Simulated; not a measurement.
## ⁶⁹Ga NMR of the central transition in Ga2S3 at a changed volume

Cell: an entry of the Crystallography Open Database (COD), relaxed with PBE at fixed cell and then changed (volume scaled by 1.04, ions relaxed).

```cif
data_Ga2S3
_symmetry_space_group_name_H-M 'Cc'
_symmetry_Int_Tables_number 9
_cell_length_a 11.2532
_cell_length_b 6.4792
_cell_length_c 7.1134
_cell_angle_alpha 90.000
_cell_angle_beta 121.170
_cell_angle_gamma 90.000
loop_
_atom_site_label
_atom_site_type_symbol
_atom_site_symmetry_multiplicity
_atom_site_Wyckoff_symbol
_atom_site_fract_x
_atom_site_fract_y
_atom_site_fract_z
Ga1 Ga 4 a 0.5418 0.9029 0.1256
Ga3 Ga 4 a 0.2004 0.9335 0.1153
S5 S 4 a 0.4960 0.5878 0.9828
S7 S 4 a 0.3378 0.9078 0.4998
S9 S 4 a 0.6733 0.0852 0.0093
```

One atom of each set is listed; the run and its k-mesh use a cell of 10 atoms with edges of 6.49, 6.49, 7.11 Å.

The numbers come from a DFT calculation (PBE, plane waves and PAW, scalar-relativistic, 420 eV cutoff, Γ-centred 8×8×7 k-points, Fermi–Dirac smearing 0.02 eV).

⁶⁹Ga has I = 3/2 and Q = 171.0 mb (Pyykkö 2018); at 11.7 T its Larmor frequency is ν₀ = 119.9 MHz. Only the quadrupole interaction is simulated: positions count from each site's isotropic chemical shift, and shift anisotropy, dipolar and J coupling are left out.

Problem. Give C_Q, η, the quadrupolar product P_Q = |C_Q|(1 + η²/3)^½, the second-order isotropic shift and the breadth of the pattern (static powder) for each Ga site.

Solution. 

```
site         first shell  C_Q (MHz)     η  P_Q (MHz)  δ_QIS (ppm)  breadth (kHz)
 Ga1  4 S at 2.22–2.35 Å      -22.3  0.36       22.8         -904            715
 Ga3  4 S at 2.22–2.35 Å      -23.6  0.18       23.7         -978            700
```

δ_QIS = −(ν_Q²/30ν₀²)[I(I+1) − 3/4](1 + η²/3) × 10⁶ ppm with ν_Q = 3|C_Q|/[2I(2I−1)]; it falls as 1/B₀² in ppm, and the breadth as 1/B₀ in kHz.

At Ga1 and Ga3 V_zz points along its shortest bond, to S (within 5°) in each case.

The relaxation (4 steps) took 89 s of wall time (5.7 min of CPU time) and 1.6 GiB at its peak, on 4 threads of Intel Xeon Platinum 8488C (Sapphire Rapids) (x86_64; 16 cores open to the job, memory cap 8.0 GiB, no GPU), a shared host with a load of 0.3 a core.
